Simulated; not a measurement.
Recipe of this trial structure of ZnS2: random cell by space group and Wyckoff sites (P4/mmm, No. 123). The dimensions are guesses.

```cif
data_structure
_symmetry_space_group_name_H-M 'P4/mmm'
_symmetry_Int_Tables_number 123
_cell_length_a 5.4639
_cell_length_b 5.4639
_cell_length_c 4.1199
_cell_angle_alpha 90.000
_cell_angle_beta 90.000
_cell_angle_gamma 90.000
_cell_volume 123.00
loop_
_atom_site_label
_atom_site_type_symbol
_atom_site_symmetry_multiplicity
_atom_site_Wyckoff_symbol
_atom_site_fract_x
_atom_site_fract_y
_atom_site_fract_z
_atom_site_occupancy
Zn1 Zn 1 c 0.50000 0.50000 0.00000 1
Zn2 Zn 1 b 0.00000 0.00000 0.50000 1
S1 S 4 i 0.00000 0.50000 0.74848 1
```

Theory: DFT PBE, scalar-relativistic, plane waves, PAW. Cutoff 420 eV, Gaussian smearing, Γ-centred meshes. Cell and atoms relax first on a coarse mesh and then on a finer one. In between, the cell is made exact in the group found at 0.06 Å. In metals the finer mesh still leaves noise of several meV/atom or more. The steps can't lower the symmetry of their start. No spin polarisation.

A guess keeps its type if space group and coordination stay and the shape of the cell changes little (axis ratios within about 15 %, angles within 6°); the volume may change.

Problem. Does this structure survive the relaxation?

Solution. It doesn't keep its type. The symmetry goes from P4/mmm (No. 123) to I4/mmm (No. 139), and the primitive cell from 6 to 3 atoms. The volume per atom shrinks by 10.6 %, from 20.5 to 18.3 Å³. The shortest distance goes from 2.05 Å (S–S) to 2.49 Å (S–S). Counting neighbours within 15 % of an atom's shortest distance, the start has S 2, Zn 8 and the end S 6, Zn 8. In detail, at the end Zn is surrounded by 8 S at 2.66 Å; S has 2 S at 2.49 Å and 4 Zn at 2.66 Å.

```cif
data_structure
_symmetry_space_group_name_H-M 'I4/mmm'
_symmetry_Int_Tables_number 139
_cell_length_a 4.7007
_cell_length_b 4.7007
_cell_length_c 4.9754
_cell_angle_alpha 90.000
_cell_angle_beta 90.000
_cell_angle_gamma 90.000
_cell_volume 109.94
loop_
_atom_site_label
_atom_site_type_symbol
_atom_site_symmetry_multiplicity
_atom_site_Wyckoff_symbol
_atom_site_fract_x
_atom_site_fract_y
_atom_site_fract_z
_atom_site_occupancy
Zn1 Zn 2 b 0.00000 0.00000 0.50000 1
S1 S 4 d 0.50000 0.00000 0.25000 1
```

The last run used a 14×14×14 mesh for its 3-atom cell and Gaussian smearing of 0.10 eV. A structure relaxed within its symmetry needn't be a true minimum.

Wall-clock times, where recorded: PBE single point (6 atoms), 4.8 s; PBE cell relaxation (2 runs, 3 to 6 atoms), 42 to 55 s each. They ran on one thread of Arm Neoverse V1. Launch command: `dft run input.yaml --threads 1 --pin off --max-ram 2560MiB --backend cpu --events-out ev --progress --plain --runs-dir out`. This isn't a like-for-like benchmark. The hosts were shared with other jobs. The program was a development build.
